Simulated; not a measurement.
**Structure search for CrB₂RuN**

Level of theory: DFT PBE, scalar-relativistic, plane waves, PAW. Settings: cutoff 420 eV, Γ-centred meshes spaced at most about 0.3 Å⁻¹, and about 0.25 Å⁻¹ or finer for metals (2π included), Gaussian smearing. Spin is collinear.

The zero of energy is the elements' standard structures at the same level (N₂ as a molecule); no fitted shifts are applied.

All energies are static (0 K, no zero-point motion). Larger cells and other orderings weren't all tried, so the list isn't exhaustive. Another magnetic order may lie lower.

Invented guesses were relaxed alike, and ends that match in structure, energy and magnetic state were merged. ΔE counts from the first row. Coordination counts B, Cr or Ru atoms around N (for each partner element, those within 1.25 times its shortest distance or 1.15 times the sum of covalent radii, where it is the nearest in units of that sum or under 1.3; a plus sign parts groups by distance over the sum of covalent radii). The ends were matched against large subsets of the Crystallography Open Database and the Materials Project, so a missing match doesn't prove that a structure is unreported.

```tsv
#	reached from	type and space group	atoms	Å³/atom	coordination	ΔE (meV/atom)	gap on mesh (eV)	moments	in databases
1	random cell	Immm (No. 71)	5	9.0	N 6	0	0.00	parallel, 1.6 μB	no match
2	SrNbNO2 type (P4/mmm)	P4/mmm (No. 123)	5	9.4	N 2+4	722	0.00	parallel, 0.9 μB	no match
3	CsPbI2Br type (P4/mmm)	P4/mmm (No. 123)	5	10.8	N 2+4	1072	0.00	parallel, 0.9 μB	no match
```

The lowest: Space group Immm (No. 71), orthorhombic, a = 3.902 Å, b = 4.287 Å, c = 5.409 Å. Around Cr lie 2 N at 1.95 Å, 8 B at 2.45–2.47 Å, 2 Ru at 2.70 Å and 4 Ru at 2.90 Å; around B lie 1 N at 1.49 Å and 2 Ru at 2.30 Å; Ru is surrounded by 2 N at 2.14 Å, 4 B at 2.30 Å, 4 B at 2.61 Å, 2 Cr at 2.70 Å and 4 Cr at 2.90 Å; around N lie 2 B at 1.49 Å, 2 Cr at 1.95 Å and 2 Ru at 2.14 Å. Its energy over the elements is +0.22 eV/atom. A positive value: parting into the elements would lower its energy. An observed structure of this formula, if there is one, may be missing.

```
Cr B Ru N
1.0
    -1.95120    2.14334    2.70431
     1.95120   -2.14334    2.70431
     1.95120    2.14334   -2.70431
Cr B Ru N
1 2 1 1
Direct
  0.50000 0.50000 0.00000
  0.77488 0.27488 0.50000
  0.22512 0.72512 0.50000
  0.00000 0.00000 0.00000
  0.50000 0.00000 0.50000
```

The second: Space group P4/mmm (No. 123), tetragonal, a = 3.646 Å, c = 3.526 Å. Cr is surrounded by 2 N at 1.76 Å, 8 B at 2.54 Å and 4 Ru at 2.58 Å; around B lie 2 N at 1.82 Å, 4 Cr at 2.54 Å and 4 Ru at 2.54 Å; Ru has 8 B at 2.54 Å and 4 Cr at 2.58 Å; around N lie 2 Cr at 1.76 Å and 4 B at 1.82 Å. Counting B, Cr or Ru atoms around N, the first has N 6 and the second has N 2+4. Cells relaxed within their symmetry can be saddle points.

```xyz
5
Lattice="3.6460 0.0000 0.0000 0.0000 3.6460 0.0000 0.0000 0.0000 3.5260" Properties=species:S:1:pos:R:3 pbc="T T T"
Cr    1.8230    1.8230    0.0000
B     1.8230    0.0000    1.7630
B     0.0000    1.8230    1.7630
Ru    0.0000    0.0000    0.0000
N     1.8230    1.8230    1.7630
```

Some candidate types were left out of the draw beforehand, so a known form may be missing.
